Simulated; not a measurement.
The guess for AlGaN2 was proposed by analogy with related compounds (P3m1, No. 156). Its size is a guess.

```xyz
8
Lattice="3.2218 0.0000 0.0000 -1.6109 2.7902 0.0000 0.0000 0.0000 10.4121" Properties=species:S:1:pos:R:3 pbc="T T T"
Al    0.0000    0.0000    2.6030
Al    1.6109    0.9301    0.0000
Ga    1.6109    0.9301    5.2061
Ga    0.0000    0.0000    7.8091
N     1.6109    0.9301    1.9783
N     0.0000    0.0000    4.5813
N     1.6109    0.9301    7.1844
N     0.0000    0.0000    9.7874
```

All numbers below come from DFT PBE, scalar-relativistic, plane waves, PAW. Cutoff 420 eV, Gaussian smearing, Γ-centred meshes. Cell and atoms relax first on a coarse mesh, the cell is then made exact in the group found at 0.06 to 0.08 Å, and last on a converged mesh; the steps can't lower the symmetry of their start. No spin polarisation.

A guess keeps its type if space group and coordination stay and the shape of the cell changes little (axis ratios within about 15 %, angles within 6°); the volume may change.

Problem. Does it keep its structure type, or change into something else?

Solution. It keeps its type. The symmetry stays P3m1 (No. 156). The volume per atom shrinks by 4.3 %, from 11.7 to 11.2 Å³. The shortest distance goes from 1.96 Å (Al–N and Ga–N) to 1.91 Å (Al–N). The ratio c/a of the conventional cell changes by a factor of 1.00. Counting neighbours within 15 % of an atom's shortest distance, the start has Al 4, Ga 4, N 4 and the end Al 4, Ga 4, N 4.

The last run used a 12×12×4 mesh (in the run's order of axes) for its 8-atom cell and Gaussian smearing of 0.02 eV. A later test with randomly moved atoms came back to the same energy, though modes that don't fit the test's cell weren't probed.

Cost: of two of the runs behind this (PBE cell relaxation; inputs of 8 atoms), the shorter took 18 s of wall time and the longer 2.1 min, on one thread of Intel Xeon at 2.5 GHz (Skylake/Cascade Lake). Launch command: `dft run input.yaml --threads 1 --pin off --max-ram 2560MiB --backend cpu --events-out ev --progress --plain --runs-dir out`. The hosts were shared, so the times are rough. The program was a development build.
